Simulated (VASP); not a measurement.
Crystal: VN.

```
V N
1.0
     0.00000    2.04000    2.04000
     2.04000    0.00000    2.04000
     2.04000    2.04000    0.00000
V N
1 1
Cartesian
  0.0000 0.0000 0.0000
  2.0400 2.0400 2.0400
```

The cell was built by a generator and needn't be a form met in nature.

* Program: VASP 6.6.1
* Task: relaxation of cell and atoms
* Functional: r2SCAN
* Potentials or basis: VASP PAW PBE potentials, release 64 (V_sv, N)
* Cutoff: 600 eV
* k mesh: 18 × 18 × 18
* Occupations: methfessel-paxton, width 0.1 eV
* Spin: no spin polarisation

At the start: pressure 6.5 GPa; volume 8.49 Å³/atom.

**Question.** Where does the relaxation end?

**Answer.** Over 3 steps the energy falls by 3.2 meV/atom and the volume is 8.65 Å³/atom (+1.9 %); space group Fm-3m (No. 225, to 0.05 Å).

Step by step:
| step | energy change (eV) | largest force (eV/Å) | pressure (GPa) | volume (Å³) |
| --- | --- | --- | --- | --- |
| 1 | 0.0000 | 0.0000 | 6.51 | 16.98 |
| 2 | 0.0102 | 0.0000 | -9.65 | 17.84 |
| 3 | -0.0065 | 0.0000 | -0.09 | 17.30 |

Final structure:
```cif
data_structure
_symmetry_space_group_name_H-M 'P 1'
_symmetry_Int_Tables_number 1
_cell_length_a 2.9033
_cell_length_b 2.9033
_cell_length_c 2.9033
_cell_angle_alpha 60.000
_cell_angle_beta 60.000
_cell_angle_gamma 60.000
_cell_volume 17.30
loop_
_atom_site_label
_atom_site_type_symbol
_atom_site_fract_x
_atom_site_fract_y
_atom_site_fract_z
_atom_site_occupancy
V1 V 0.00000 0.00000 0.00000 1
N1 N 0.50000 0.50000 0.50000 1
```

Caveat: the PAW data sets were made with another functional, which shifts forces and pressure a little; the run has no spin polarisation.

Run time: the r2SCAN cell relaxation behind this (2 atoms in its input) needed 2.7 min of wall time on one MPI rank of Intel Xeon 6975P-C (Granite Rapids). The command was `mpirun -np 1 vasp_std > vasp.out`. The host was shared with other jobs.
